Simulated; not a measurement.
Relaxed sheet of Sc₂NF₂ (a trial structure of the M2XT2 fcc type), cell area A = 8.718 Å²:

```
Sc N F
1.0
     3.17274    0.00000    0.00000
    -1.58637    2.74767    0.00000
     0.00000    0.00000   34.00000
Sc N F
2 1 2
Direct
  0.33333 0.66667 0.53596
  0.66667 0.33333 0.46404
  0.00000 0.00000 0.50000
  0.66667 0.33333 0.57122
  0.33333 0.66667 0.42878
```

Level of theory: DFT PBE+D3(BJ), scalar-relativistic, plane waves, PAW. Plane waves to 420 eV, a k mesh through Γ of 15×15×1 on the computed 5-atom cell and Gaussian smearing (0.10 eV); no spin polarisation. No periodic images along c.

Under biaxial strain, atoms relaxed, stress positive in compression; ΔE is the free energy at this smearing, of which the stress is the derivative:

```csv
strain (%),σxx (N/m),σyy (N/m),ΔE (meV/cell),thickness (Å)
-2,4.568,4.568,47.72,4.916
+2,-3.939,-3.939,44.63,4.773
```

Question: Which in-plane elastic constants follow from the stresses?

Answer: With εxx = εyy = ε the tension along x is (C11 + C12)ε. The central difference gives C11 + C12 = (4.568 − (-3.939))/0.04 = 212.7 N/m and C22 + C12 = 212.7 N/m. The layer modulus for a change of area, (C11 + C22 + 2C12)/4, is 106.3 N/m.

Question: Do the energies agree?

Answer: The second difference [ΔE(−ε) + ΔE(+ε)]/(A·ε²) = (47.72 + 44.63) meV/(8.718 Å² × 0.0004) × 16.02 N/m per eV/Å² = 424.3 N/m should equal C11 + C22 + 2C12 = 425.3 N/m; they differ by 0.3 %, so the two routes agree. The stress in compression and in tension differ in size because of the third-order constants.

Question: The unstrained thickness between the outer atoms is 4.843 Å. How does it respond?

Answer: d ln t/dε = (4.773 − 4.916)/(4.843 × 0.04) = -0.74: the sheet thins as it is stretched, as its bonds turn towards the plane.

Spin polarisation was left out, and a magnetic state may lie lower.

Wall-clock times with 5 atoms in the input, where recorded: PBE+D3(BJ) cell relaxation, 11 s; PBE+D3(BJ) relaxation (5 runs), 22 to 32 s each. They ran on one thread (processor not recorded). Each time covers all that its run computed. The program was a development build.
